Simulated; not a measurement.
# Relaxing chromium (dhcp)

Theory: DFT, BLYP, plane waves (420 eV) with PAW, scalar-relativistic. The PAW files were generated under PBE, with cores re-solved for the functional.

k-point mesh 14×14×4, Fermi-Dirac smearing 0.05 eV, starting moments 1.50 ×2, -1.50 ×2 μB. Cell and atoms relax.

Starting structure:

```
Cr
1.0
     2.56926    0.00000    0.00000
    -1.28463    2.22504    0.00000
     0.00000    0.00000    8.39120
Cr
4
Direct
  0.00000 0.00000 0.00000
  0.00000 0.00000 0.50000
  0.33333 0.66667 0.25000
  0.66667 0.33333 0.75000
```

Q: What cell does the relaxation end in?

A: P6_3/mmc with a = 2.517 Å, c = 8.968 Å (c/a = 3.563); 12.30 Å³ per atom against 11.99 at the start (2.6 %).

Q: How much energy does the relaxation gain?

A: 31.4 meV per atom.

Path of the relaxation (the plane waves are chosen anew near the end, which can shift the energy a little):

| step | E − E(final) (meV/atom) | V (Å³/atom) | P (GPa) | max force (eV/Å) |
| --- | --- | --- | --- | --- |
| 0 | 31.42 | 11.993 | 5.03 | 0.000 |
| 1 | 22.73 | 12.221 | 0.68 | 0.000 |
| 2 | 9.23 | 12.564 | -5.02 | 0.000 |
| 3 | 5.11 | 12.539 | -4.37 | 0.000 |
| 4 | 1.34 | 12.300 | -0.32 | 0.000 |
| 5 | 1.30 | 12.282 | -0.01 | 0.000 |
| 6 | 0.05 | 12.282 | 0.24 | 0.000 |
| 7 | 0.01 | 12.297 | 0.04 | 0.000 |
| 8 | 0.01 | 12.298 | 0.00 | 0.000 |
| 9 | 0.00 | 12.298 | 0.00 | 0.000 |

Q: Which magnetic state does it end in?

A: non-magnetic.

The BLYP relaxation behind this (4 atoms in its input) needed 51 s (wall time) on 2 threads of Intel Xeon 6975P-C (Granite Rapids). The host was shared, so the time is rough. The program was a development build.
